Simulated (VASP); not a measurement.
**SnS (rocksalt): a PBE single-point calculation in VASP**

INCAR

```
LWAVE = .FALSE.
GGA = PE
ENCUT = 520
NELM = 120
SIGMA = 0.02
LREAL = .FALSE.
ISIF = 2
NBANDS = 17
EDIFF = 1E-7
IBRION = -1
ISMEAR = -1
LASPH = .TRUE.
PREC = Accurate
NSW = 0
LCHARG = .FALSE.
```

KPOINTS

```
KPOINTS created by Atomic Simulation Environment
0
Gamma
8 8 8
0 0 0
```

KPOINTS_OPT

```
special points
8
Reciprocal
0.0000000000 0.0000000000 0.0000000000 1
0.5000000000 0.0000000000 0.5000000000 1
0.6250000000 0.2500000000 0.6250000000 1
0.3750000000 0.3750000000 0.7500000000 1
0.5000000000 0.5000000000 0.5000000000 1
0.5000000000 0.2500000000 0.7500000000 1
0.5000000000 0.4750000000 0.5250000000 1
-0.0624190000 -0.0313310000 0.4688310000 1
```

POSCAR

```
Sn S
 1.0000000000000000
    -0.0000000000000000    2.9035652203523230    2.9035652203523230
     2.9035652203523230    0.0000000000000000    2.9035652203523230
     2.9035652203523230    2.9035652203523230   -0.0000000000000000
 Sn  S
   1   1
Cartesian
  0.0000000000000000  0.0000000000000000  0.0000000000000000
  2.9035652203523230  2.9035652203523230  2.9035652203523230
```

VASP ran with the recommended PBE PAW datasets (20 valence electrons in the cell).

Command

```
mpirun -np 1 vasp_std
```

From OUTCAR

```
k-points           NKPTS =     29   k-points in BZ     NKDIM =     29   number of bands    NBANDS=     17

   NELECT =      20.0000    total number of electrons

   dimension x,y,z NGX =    32 NGY =   32 NGZ =   32
   dimension x,y,z NGXF=    64 NGYF=   64 NGZF=   64

  energy-cutoff  :      520.00
  volume of cell :       48.96
      direct lattice vectors                 reciprocal lattice vectors
     0.000000000  2.903565220  2.903565220    -0.172202090  0.172202090  0.172202090
     2.903565220  0.000000000  2.903565220     0.172202090 -0.172202090  0.172202090
     2.903565220  2.903565220  0.000000000     0.172202090  0.172202090 -0.172202090

 k-points in reciprocal lattice and weights: KPOINTS created by Atomic Simulation Env
   0.00000000  0.00000000  0.00000000       0.002
   0.12500000  0.00000000  0.00000000       0.016
   0.25000000  0.00000000  0.00000000       0.016
   0.37500000  0.00000000  0.00000000       0.016
   0.50000000  0.00000000  0.00000000       0.008
   0.12500000  0.12500000  0.00000000       0.012
   0.25000000  0.12500000  0.00000000       0.047
   0.37500000  0.12500000  0.00000000       0.047
   ...

 E-fermi :   6.8802

 k-point     1 :       0.0000    0.0000    0.0000
  band No.  band energies     occupation
      1     -15.0776      2.00000
      2     -15.0776      2.00000
      3     -15.0776      2.00000
      4     -15.0688      2.00000
      5     -15.0688      2.00000
      6      -7.4226      2.00000
      7       1.7351      2.00000
      8       3.9795      2.00000
      9       3.9795      2.00000
     10       3.9795      2.00000
     11      11.3742      0.00000
     12      11.3742      0.00000
     13      11.3742      0.00000
     14      12.5358      0.00000
     15      12.5358      0.00000
     16      12.5358      0.00000
     17      14.7608      0.00000

 k-point     2 :       0.1250    0.0000    0.0000
  band No.  band energies     occupation
      1     -15.0770      2.00000
      2     -15.0761      2.00000
      3     -15.0761      2.00000
      4     -15.0690      2.00000
      5     -15.0690      2.00000
      6      -7.2976      2.00000
      7       1.0195      2.00000
      8       3.9979      2.00000
      9       3.9979      2.00000
     10       4.5783      2.00000
     11      10.2981      0.00000
     12      10.5041      0.00000
     13      10.5041      0.00000
     14      12.7010      0.00000
     15      12.9439      0.00000
     16      12.9439      0.00000
     17      15.8950      0.00000

 k-point     3 :       0.2500    0.0000    0.0000
  band No.  band energies     occupation
      1     -15.0770      2.00000
      2     -15.0770      2.00000
      3     -15.0758      2.00000
      4     -15.0650      2.00000
      5     -15.0650      2.00000
      6      -6.9572      2.00000
      7      -0.2011      2.00000
      8       4.0580      2.00000
      9       4.0580      2.00000
     10       5.4718      2.00000
     11       8.8637      0.00000
     12       9.2556      0.00000
     13       9.2556      0.00000
     14      13.0076      0.00000
     15      13.9115      0.00000
     16      13.9115      0.00000
     17      18.1452      0.00000

 k-point     4 :       0.3750    0.0000    0.0000
  band No.  band energies     occupation
      1     -15.0802      2.00000
      2     -15.0802      2.00000
      3     -15.0747      2.00000
      4     -15.0587      2.00000
      5     -15.0587      2.00000
      6      -6.5354      2.00000
      7      -1.2448      2.00000
      8       4.1467      2.00000
      9       4.1467      2.00000
     10       6.1692      2.00000
     11       7.7663      0.00000
     12       8.3523      0.00000
     13       8.3523      0.00000
     14      13.9392      0.00000
     15      15.3621      0.00000
     16      15.3621      0.00000
     17      18.3679      0.00000

 k-point     5 :       0.5000    0.0000    0.0000
  band No.  band energies     occupation
      1     -15.0817      2.00000
      2     -15.0817      2.00000
      3     -15.0742      2.00000
      4     -15.0559      2.00000
      5     -15.0559      2.00000
      6      -6.3219      2.00000
      7      -1.6783      2.00000
      8       4.1946      2.00000
      9       4.1946      2.00000
     10       6.5834      2.00000
     11       7.1952      0.00000
     12       8.0203      0.00000
     13       8.0203      0.00000
     14      14.8855      0.00000
     15      16.6582      0.00000
     16      16.6582      0.00000
     17      17.0798      0.00000

 k-point     6 :       0.1250    0.1250    0.0000
  band No.  band energies     occupation
      1     -15.0790      2.00000
      2     -15.0738      2.00000
      3     -15.0738      2.00000
      4     -15.0726      2.00000
      5     -15.0671      2.00000
      6      -7.2557      2.00000
      7       0.9650      2.00000
      8       3.7480      2.00000
      9       3.7480      2.00000
     10       5.0556      2.00000
     11       9.2062      0.00000
     12      11.0529      0.00000
     13      11.0529      0.00000
     14      11.6733      0.00000
     15      13.7658      0.00000
     16      13.7658      0.00000
     17      14.9611      0.00000

 k-point     7 :       0.2500    0.1250    0.0000
  band No.  band energies     occupation
      1     -15.0793      2.00000
      2     -15.0770      2.00000
      3     -15.0724      2.00000
      4     -15.0690      2.00000
      5     -15.0635      2.00000
      6      -6.9860      2.00000
      7       0.1421      2.00000
      8       3.6040      2.00000
      9       3.7049      2.00000
     10       5.5804      2.00000
     11       8.1805      0.00000
     12      10.2288      0.00000
     13      10.4174      0.00000
     14      11.8726      0.00000
     15      14.4546      0.00000
     16      14.6311      0.00000
     17      16.3981      0.00000

 k-point     8 :       0.3750    0.1250    0.0000
  band No.  band energies     occupation
      1     -15.0827      2.00000
      2     -15.0753      2.00000
      3     -15.0751      2.00000
      4     -15.0638      2.00000
      5     -15.0577      2.00000
      6      -6.5838      2.00000
      7      -0.8491      2.00000
      8       3.6374      2.00000
      9       3.6691      2.00000
     10       5.6405      2.00000
     11       7.8249      0.00000
     12       9.4152      0.00000
     13       9.5347      0.00000
     14      12.6344      0.00000
     15      15.4104      0.00000
     16      15.9308      0.00000
     17      18.3576      0.00000

 k-point     9 :       0.5000    0.1250    0.0000
  band No.  band energies     occupation
      1     -15.0843      2.00000
      2     -15.0779      2.00000
      3     -15.0729      2.00000
      4     -15.0598      2.00000
      5     -15.0556      2.00000
      6      -6.2805      2.00000
      7      -1.4704      2.00000
      8       3.4223      2.00000
      9       3.8483      2.00000
     10       5.8011      2.00000
     11       7.5632      0.00000
     12       8.6196      0.00000
     13       9.4154      0.00000
     14      13.9612      0.00000
     15      16.2831      0.00000
     16      16.7979      0.00000
     17      17.1753      0.00000

 k-point    10 :      -0.3750    0.1250    0.0000
  band No.  band energies     occupation
      1     -15.0824      2.00000
      2     -15.0785      2.00000
      3     -15.0728      2.00000
      4     -15.0591      2.00000
      5     -15.0584      2.00000
      6      -6.3521      2.00000
      7      -1.3505      2.00000
      8       3.1778      2.00000
      9       4.1361      2.00000
     10       6.2852      2.00000
     11       7.2226      0.00000
     12       8.2561      0.00000
     13       9.7156      0.00000
     14      14.2461      0.00000
     15      15.2241      0.00000
     16      16.5053      0.00000
     17      17.4051      0.00000

 k-point    11 :      -0.2500    0.1250    0.0000
  band No.  band energies     occupation
      1     -15.0784      2.00000
      2     -15.0763      2.00000
      3     -15.0747      2.00000
      4     -15.0664      2.00000
      5     -15.0606      2.00000
      6      -6.7245      2.00000
      7      -0.5940      2.00000
      8       3.1670      2.00000
      9       4.3035      2.00000
     10       6.1959      2.00000
     11       7.6814      0.00000
     12       8.4970      0.00000
     13      10.1439      0.00000
     14      13.4786      0.00000
     15      13.8116      0.00000
     16      15.8046      0.00000
     17      17.1908      0.00000

 ...

  Total        0.3167848      0.3167848      0.3167848      0.0000000      0.0000000      0.0000000
  in kB       10.3669302     10.3669302     10.3669302      0.0000000      0.0000000      0.0000000
  external PRESSURE =      10.3669302 kB  Pullay stress =       0.0000000 kB

 POSITION                                       TOTAL-FORCE (eV/Angst)
 -----------------------------------------------------------------------------------
      0.00000      0.00000      0.00000         0.000000      0.000000      0.000000
      2.90357      2.90357      2.90357        -0.000000     -0.000000     -0.000000
 -----------------------------------------------------------------------------------
    total drift:                                0.000000     -0.000000     -0.000000

  FREE ENERGIE OF THE ION-ELECTRON SYSTEM (eV)
  ---------------------------------------------------
  free  energy   TOTEN  =        -8.7797008878 eV

  energy  without entropy=       -8.7797008840  energy(sigma->0) =       -8.77970089
```

```yaml
gap_between_bands_v_and_c: 0.00 eV
least_direct_gap: 0.00 eV
pressure: 1.0 GPa
```

Band v is the last that the valence electrons fill when counted band by band, and c is the next.

The run took about 21 s on one core of a shared host (Intel Xeon Platinum 8488C) and held 0.17 GiB at most.
